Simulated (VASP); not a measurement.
A run of VASP 6.6.1 is set up as follows.

The input INCAR:

```
PREC = Accurate
ENCUT = 520
EDIFF = 1E-7
ISMEAR = 0
SIGMA = 0.04
LREAL = F
LASPH = T
NELM = 120
ALGO = Normal
ISIF = 2
LWAVE = F
LCHARG = F
LDIPOL = T
IDIPOL = 3
DIPOL = 0.5 0.5 0.500
GGA = PE
IVDW = 12
IBRION = 2
NSW = 90
EDIFFG = -0.02
KPAR = 2
```

File KPOINTS:

```
Automatic mesh
0
Gamma
  12 12 1
```

POSCAR

```
SiC
1.0
    3.1343704200      0.0000000000      0.0000000000
   -1.5671852100      2.7144444300      0.0000000000
    0.0000000000      0.0000000000     21.9859595600
Si C
1 1
Direct
    0.6666670000      0.3333330000      0.5000000000
    0.0000000000      1.0000000000      0.5000000000
```

Potentials or basis: VASP PAW PBE potentials, release 64 (Si, C).

Run with:

```sh
$ cat potpaw_PBE.64/Si/POTCAR potpaw_PBE.64/C/POTCAR > POTCAR
$ mpirun -np 2 vasp_std > vasp.out
```

**Question.** Estimate the band gap on the k mesh.

**Answer.** 2.43 eV, direct.

**Question.** Estimate the dispersion energy per atom.

**Answer.** -0.120 eV.

Final structure:
```cif
data_structure
_symmetry_space_group_name_H-M 'P 1'
_symmetry_Int_Tables_number 1
_cell_length_a 3.1344
_cell_length_b 3.1344
_cell_length_c 21.9860
_cell_angle_alpha 90.000
_cell_angle_beta 90.000
_cell_angle_gamma 120.000
_cell_volume 187.06
loop_
_atom_site_label
_atom_site_type_symbol
_atom_site_fract_x
_atom_site_fract_y
_atom_site_fract_z
_atom_site_occupancy
Si1 Si 0.66667 0.33333 0.50000 1
C1 C 0.00000 0.00000 0.50000 1
```

Caveat: the relaxation stopped at its first step, so nothing moved. As with any semilocal functional, this PBE gap is likely too small.

Run time: the PBE+D3(BJ) relaxation behind this (2 atoms in its input) needed 32 s on 2 MPI ranks of Intel Xeon Platinum 8259CL (Skylake/Cascade Lake). The host was shared with other jobs, which can slow a run.
